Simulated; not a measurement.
The calculation used DFT PBE, scalar-relativistic, plane waves, PAW. All cells share a 420 eV cutoff and Γ-centred k meshes spaced at most about 0.3 Å⁻¹ (about 0.25 or finer for metals, 2π included). No spin polarisation.

These are static total energies at zero pressure.

Two relaxed structures of Ge7Au:

A.

```
Ge Au
1.0
     0.00000    4.26157    4.26157
     4.26157    0.00000    4.26157
     4.26157    4.26157    0.00000
Ge Au
7 1
Cartesian
  4.2616 4.2616 4.2616
  0.0000 2.1308 2.1308
  2.1308 4.2616 2.1308
  4.2616 2.1308 2.1308
  2.1308 0.0000 2.1308
  2.1308 2.1308 4.2616
  2.1308 2.1308 0.0000
  0.0000 0.0000 0.0000
```

B.

```
Ge Au
1.0
     5.79795    0.00000    0.00000
     0.00000    5.79795    0.00000
     0.00000    0.00000    5.79795
Ge Au
7 1
Direct
  0.25102 0.25102 0.25102
  0.00000 0.50000 0.50000
  0.50000 0.50000 0.00000
  0.50000 0.00000 0.50000
  0.74898 0.25102 0.74898
  0.74898 0.74898 0.25102
  0.25102 0.74898 0.74898
  0.00000 0.00000 0.00000
```

Question: Which would you expect to be lower, and how large is the difference?

Answer: B is lower, by 209 meV/atom. A has Ge and Au ordered on fcc sites, space group Fm-3m (No. 225), 19.3 Å³/atom and no gap on its mesh; B has Ge and Au ordered on diamond sites, space group P-43m (No. 215), 24.4 Å³/atom and no gap. Counting Ge atoms around Au (those within 1.25 times the shortest such distance or 1.15 times the sum of covalent radii), A has Au 12 and B has Au 4. B holds Ge–Ge bonds in all directions (shortest 2.51 Å); in A the shortest Ge–Ge distance is 3.01 Å. The lower one is the more open, so pressure narrows the difference. Even the lower one lies +0.07 eV/atom against the reference forms of the elements (uncorrected), so neither is stable at this level. Both come from invented guesses. Shaken at random and relaxed again, B came back. Checks on B: no imaginary mode at Γ (other wave vectors untested).

These runs have no spin–orbit coupling, which can matter for Au. Cells without such a test can be saddle points.
